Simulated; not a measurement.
The elements of this relaxed trial crystal are hidden behind letters.

```
lattice vectors (Å)
   5.7354    0.0000    0.0000
   0.0000    5.7354    0.0000
   0.0000    0.0000    2.8686
fractional positions
X 0.2492 0.7508 0.0000
X 0.2492 0.2492 0.0000
X 0.7508 0.7508 0.0000
X 0.7508 0.2492 0.0000
Z 0.0000 0.5000 0.5000
Z 0.5000 0.5000 0.5000
Z 0.5000 0.0000 0.5000
Q 0.0000 0.0000 0.5000
```

These are results of an electronic-structure code, DFT PBE, scalar-relativistic, plane waves, PAW, not measurements. Settings of the last relaxation (8-atom cell): 420 eV, 8×8×14 k points, Gaussian smearing of 0.10 eV, collinear spin.

- Space group: P4/mmm (No. 123)
- Conventional cell: a = 5.735 Å, c = 2.869 Å
- Volume per atom: 11.80 Å³
- Density: 5.88 g/cm³
- Formation energy: −0.39 eV/atom
- Gap on the 8×8×14 mesh of the 8-atom cell: 0 eV (a metal)
- Net moment per atom: 0.23 μB

Energies are uncorrected and count from the elements' standard states at the same level.

Question: X is a p-block element of period 3, Z is a d-block element of period 4 and Q is a d-block element of period 4. Which elements are they?

Answer: X = Al, Z = Fe, Q = Co, so the formula is Al4Fe3Co. Density times volume gives a mean mass of 5.88 × 11.80/1.6605 = 41.8 u per atom, and this set has 41.8 u. Al has 2 Co at 2.48 Å, 6 Fe at 2.48–2.49 Å and 6 Al at 2.86–2.88 Å; Fe on a site of symmetry mmm is surrounded by 8 Al at 2.48 Å, 2 Co at 2.87 Å and 4 Fe at 2.87 Å; Co is surrounded by 8 Al at 2.48 Å, 4 Fe at 2.87 Å and 2 Co at 2.87 Å; 1 more site not described. Other sets within the hints have nearly the same mass, so mass alone doesn't settle it; this one was computed.

Another magnetic order may lie lower. Symmetry constrained the relaxation, so the result can be a saddle point.

Wall times with 8 atoms in the input, where recorded: PBE single point, 57 s; PBE cell relaxation (2 runs), 2.8 to 8.8 min each. They ran on one thread of Intel Xeon at 2.7 GHz. Launch command: `dft run input.yaml --threads 1 --pin off --max-ram 2560MiB --backend cpu --events-out ev --progress --plain --runs-dir out`. Each time covers all that its run computed. The hosts were shared, so the times are rough. The program was a development build.
